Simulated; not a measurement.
## PrZn: stable or not

The cell was reached from a generator's guess, though it ends in a space group that the Crystallography Open Database lists for this formula.

Method: DFT PBE, scalar-relativistic, plane waves, PAW, and for the lanthanide a 4f-in-core norm-conserving potential. Plane waves to 660 eV, a 16×16×16 mesh through Γ for the 2-atom cell and 0.10 eV Gaussian smearing; no spin polarisation.

```cif
data_structure
_symmetry_space_group_name_H-M 'Pm-3m'
_symmetry_Int_Tables_number 221
_cell_length_a 3.7051
_cell_length_b 3.7051
_cell_length_c 3.7051
_cell_angle_alpha 90.000
_cell_angle_beta 90.000
_cell_angle_gamma 90.000
_cell_volume 50.86
loop_
_atom_site_label
_atom_site_type_symbol
_atom_site_symmetry_multiplicity
_atom_site_Wyckoff_symbol
_atom_site_fract_x
_atom_site_fract_y
_atom_site_fract_z
_atom_site_occupancy
Pr1 Pr 1 a 0.00000 0.00000 0.00000 1
Zn1 Zn 1 b 0.50000 0.50000 0.50000 1
```

Energies over the elements count from the elements' standard structures at the same level, with no fitted energy shifts.

Problem. These tests were run: energy against the elements; random kick, then relaxation without symmetry; phonons at Γ. What do they show?

Solution.

```tsv
test	result
energy against the elements	−0.31 eV/atom
random kick, then relaxation without symmetry	returns
phonons at Γ	lowest optical mode 117 cm⁻¹
```

It fails none of these tests. Whether a mixture of other phases lies lower isn't tested here. Phonons away from Γ weren't computed.

The kick test ran on a coarse mesh. The run for the phonons used a 16×16×16 k mesh and Fermi–Dirac smearing of 0.15 eV.

The lanthanide is trivalent by construction, without f bands, f moments or other valences. The reference runs of the other elements, and any phases without the lanthanide, used 420 eV, which shifts energies against them by under 10 meV/atom. The lanthanide's reference is the lowest of its hcp, dhcp and fcc cells.

Wall times, where recorded: PBE single point (2 atoms), 1.5 s; PBE cell relaxation (2 runs, 2 atoms), 4.9 to 34 s each; PBE phonon run, 2.2 min. They ran on one thread of Arm Neoverse V2. Launch command: `dft run input.yaml --threads 1 --pin off --max-ram 2560MiB --backend cpu --events-out ev --progress --plain --runs-dir out`. This isn't a like-for-like benchmark. The hosts were shared with other jobs. The program was a development build.
